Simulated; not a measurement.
A run of the program is set up as follows.

input.yaml

```yaml
crystal:
  lattice:
    - [4.7715922, 0.0, 0.0]
    - [0.0, 4.7715922, 0.0]
    - [0.0, 0.0, 5.94064347]
  atoms:
    - { symbol: Cr, position: [0.0, 0.5, 0.0], spin: 4.5 }
    - { symbol: Cr, position: [0.5, 0.0, 0.5], spin: 4.5 }
    - { symbol: Te, position: [0.0, 0.0, 0.25] }
    - { symbol: Te, position: [0.0, 0.0, 0.75] }
hamiltonian:
  xc: pbe
  pseudopotentials: { kind: paw }
magnetization:
  spin_polarized: true
kpoints:
  mp_grid: { grid: [6, 6, 5] }
scf:
  occupations: { method: fermi_dirac, width: 0.05 }
output:
  forces: true
  stress: true
  eigenvalues: true
  write_density: true
  write_potential: true
  elf: true
  volumetric_format: npy
```

Potentials or basis: built-in PAW.

Launch:

```bash
$ dft run input.yaml --threads 2 --pin off --max-ram 5120MiB --backend cpu --events-out ev --progress --plain --runs-dir out
```

(1) Estimate the band gap on the k mesh.

(2) Estimate the absolute moment.

(3) Predict the site moments.

Results:

(1) none (metal or under the smearing width).

(2) 9.33 μB per cell.

(3) Cr +3.92; Te -0.07 μB.

The PBE single point behind this (4 atoms in its input) took 19 s of wall time on 2 threads of Intel Xeon at 2.7 GHz, with a peak memory of 0.6 GiB. The host was shared with other jobs. The program was a development build.
